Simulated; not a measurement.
# Relaxing rhodium (omega (AlB2-type))

Computed with an electronic-structure code, DFT, PBE, plane waves (420 eV) with PAW, scalar-relativistic.

k-point mesh 9×9×12, Fermi-Dirac smearing 0.05 eV, starting moments 1.00 ×3 μB. Cell and atoms relax.

Starting structure:

```
CELL_PARAMETERS angstrom
4.26738 0.00000 0.00000
-2.13369 3.69566 0.00000
0.00000 0.00000 2.61590
ATOMIC_POSITIONS crystal
Rh 0.00000 0.00000 0.00000
Rh 0.33333 0.66667 0.50000
Rh 0.66667 0.33333 0.50000
```

Problem. The pressure at the start is 13.3 GPa. By how much does the volume change?

Solution. From 13.75 to 14.44 Å³ per atom, 5.0 %. The final cell has a = 4.336 Å, c = 2.661 Å (c/a = 0.614).

Problem. How much energy does the relaxation gain?

Solution. 27.2 meV per atom.

Problem. Which magnetic state does it end in?

Solution. non-magnetic.

A run of the PBE relaxation behind this (3 atoms in its input) took 41 s of wall time on 2 threads of Arm Neoverse V2, with a peak memory of 0.43 GiB. The host was shared, so the time is rough. The program was a development build.
